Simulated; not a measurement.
A trial cell of Cd3In3O2, before relaxation:

```xyz
8
Lattice="3.3000 0.0000 0.0000 -1.6500 2.8579 0.0000 0.0000 0.0000 16.8000" Properties=species:S:1:pos:R:3 pbc="T T T"
Cd    0.0000    1.9053    3.1920
Cd    1.6500    0.9526   13.6080
Cd    0.0000    0.0000    8.4000
In    0.0000    0.0000    0.0000
In    0.0000    1.9053   11.0040
In    1.6500    0.9526    5.7960
O     0.0000    1.9053    1.0920
O     1.6500    0.9526   15.7080
```

Computed with DFT PBE, scalar-relativistic, plane waves, PAW. Cutoff 420 eV, Gaussian smearing, Γ-centred meshes. Cell and atoms relax first on a coarse mesh, the cell is then made exact in the group found at 0.06 to 0.08 Å, and last on a converged mesh; the steps can't lower the symmetry of their start. No spin polarisation.

A guess keeps its type if space group and coordination stay and the shape of the cell changes little (axis ratios within about 15 %, angles within 6°); the volume may change.

**Question.** Does this structure survive the relaxation?

**Answer.** It keeps its type. The symmetry stays P-3m1 (No. 164). The volume per atom grows by 4.7 %, from 19.8 to 20.7 Å³. The shortest distance goes from 2.10 Å (Cd–O) to 2.22 Å (In–O). The ratio c/a of the conventional cell changes by a factor of 1.01. Counting neighbours within 15 % of an atom's shortest distance, the start has Cd 1/12, In 6/12, O 4 and the end Cd 1/12, In 6/12, O 4.

The last run used a 12×12×2 mesh (in the run's order of axes) for its 8-atom cell and Gaussian smearing of 0.10 eV. An odd number of electrons in the primitive cell allows no gap without spin; a larger cell or a magnetic state could open one. A later test with randomly moved atoms came back to the same energy, though modes that don't fit the test's cell weren't probed.

In counts of neighbours, a slash parts the counts of unlike sites.

Wall times with 8 atoms in the input, where recorded: PBE single point (2 runs), 7.3 to 7.4 s each; PBE cell relaxation (2 runs), 12 to 46 s each. They ran on one thread of Intel Xeon 6975P-C (Granite Rapids). Launch command: `dft run input.yaml --threads 1 --pin off --max-ram 2560MiB --backend cpu --events-out ev --progress --plain --runs-dir out`. This isn't a like-for-like benchmark. The hosts were shared with other jobs. The program was a development build.
